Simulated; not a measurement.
## A series in volume per atom on LaN

Plane-wave density functional theory, PAW datasets, Gaussian smearing 0.05 eV: one cell in which all forces lie under 0.002 eV/angstrom; stress (xx yy zz yz xz xy) and pressure positive in compression; site moments are of spin alone; formation energy from the elements run alike, uncorrected. The results are calculated, by an electronic-structure code.

Cell of the first row (space group F-43m, No. 216):
```
CELL_PARAMETERS angstrom
0.00000 2.76450 2.76450
2.76450 0.00000 2.76450
2.76450 2.76450 0.00000
ATOMIC_POSITIONS crystal
La 0.00000 0.00000 0.00000
N 0.25000 0.25000 0.25000
```

Settings of every row: paw set soft_2; functional r2SCAN; spin treatment none; moment partition spheres; spin axis none; wave cutoff 500 eV; k mesh 8x8x8; SCF start atoms; lower state search light; symmetry use detected.

Atom first moment, atom hubbard u: 0 on all atoms.

Limits: the cell comes from a prototype or a list of computed structures and needn't be the stable phase.

```
row  volume per atom (Å³)  formation energy (eV per atom)  pressure (GPa)  energy above relaxed cell (meV per atom)
  1                21.127                               ?               ?                                         ?
  2                21.568                         -1.4349           1.882                                      2.55
  3                22.008                         -1.4374          -0.001                                         0
  4                22.076                         -1.4374          -0.276                                      0.06
  5                22.175                         -1.4371          -0.673                                      0.36
  6                22.448                          -1.435          -1.719                                      2.41
  7                22.888                         -1.4281          -3.287                                      9.31
  8                23.548                         -1.4102          -5.384                                     27.28
```

Question: what formation energy and pressure should row 1 give?

Worked fit of formation energy. Take u = (V_r/V)^(2/3) − 1 with V_r = 22.175 Å³ an atom, which is twice the finite (Eulerian) strain; such expansions in the strain, on which the Birch-Murnaghan equation of state is built, carry the rest volume and the bulk modulus. The shown rows have u = 0.01868, 0.00505, 0.00299, 0, -0.00812, -0.02088, -0.03926. Least squares give formation energy = −1.43708 − 0.1415 × u + 13.831 × u² eV per atom; a straight line predicts inner rows, each left out in turn, worse (root mean square 0.0037 against 3.1e-05 eV per atom). All shown rows lie on it to the printed digit. The withheld row has u = 0.0328, so the fit gives −1.43708 − 0.1415 × (0.0328) + 13.831 × (0.0328)² = -1.4268 eV per atom.

The calculation gave -1.4269 eV per atom. The fit lies 0.0001 eV per atom (0.37 % of the column's range) above it, one unit of the last digit. This row lies beyond the range of the fit.

Worked fit of pressure. Take u = (V_r/V)^(2/3) − 1 with V_r = 22.175 Å³ an atom, which is twice the finite (Eulerian) strain; such expansions in the strain, on which the Birch-Murnaghan equation of state is built, carry the rest volume and the bulk modulus. The shown rows have u = 0.01868, 0.00505, 0.00299, 0, -0.00812, -0.02088, -0.03926. Least squares give pressure = −0.6716 + 131.314 × u + 287.65 × u² GPa; a straight line predicts inner rows, each left out in turn, worse (root mean square 0.077 against 0.0011 GPa). The rows lie off it by 0.000, 0.000, 0.000, -0.001, 0.000, 0.001, 0.000. The pressure vanishes at u = 0.0051, or V = 22.01 Å³ an atom, and there the bulk modulus at fixed shape and fractions is B = −V dP/dV = (2/3)(1 + u) dP/du = 89.9 GPa. The withheld row has u = 0.0328, so the fit gives −0.6716 + 131.314 × (0.0328) + 287.65 × (0.0328)² = 3.945 GPa.

The calculation gave 3.946 GPa. The fit lies 0.001 GPa (0.011 % of the column's range) below it, one unit of the last digit. This row lies beyond the range of the fit.

The other values of row 1: energy above relaxed cell 10.51 meV per atom.

Run times: 8 timed runs behind this (r2SCAN single point; inputs of 2 atoms) needed 2.5 to 3.3 s of wall time each (median 2.5 s), on 2 threads of Arm Neoverse V1. Launch command: `dft run input.yaml --threads 2 --pin off --max-ram 2662MiB --backend cpu --events-out ev --progress --plain --runs-dir out`. The hosts were shared with other jobs. The program was a development build.
